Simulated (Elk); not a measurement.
## A metal with nuclear charge 29.00 (Cu)

Elk 11.2.3 (with local patches), all-electron APW+lo, PBE, scalar-relativistic bands, R·Kmax = 7.5, lmax = 8, energies extrapolated to zero smearing, Fermi–Dirac smearing of 0.054 eV, spheres of 2.28 bohr, meshes bcc 18×18×18, fcc 18×18×18, hcp 17×17×9; all structures at 12.55 Å³/atom, hcp at c/a = 1.62. For eight real non-magnetic metals such differences agreed with a second LAPW code within 2 meV/atom on the same meshes, but the meshes themselves leave up to 10 meV/atom. N(EF) comes from the interpolated density of states. The volume was set, not relaxed.

| structure | E − E(bcc, no spin) (meV/atom) | N(EF), interpolated DOS (states/eV/atom) |
| --- | --- | --- |
| bcc | 0.0 | ? |
| fcc | -39.9 | 0.32 |
| hcp | -28.4 | ? |

What belongs in the row "hcp", column "N(EF), interpolated DOS (states/eV/atom)"?

0.35.

What belongs in the row "bcc", column "N(EF), interpolated DOS (states/eV/atom)"?

0.34.

Timing: 3 timed runs behind this needed 19 to 43 s of wall time each, on one thread of Arm Neoverse V1. Launch command: `OMP_NUM_THREADS=1 elk`. The hosts were shared, so the times are rough.
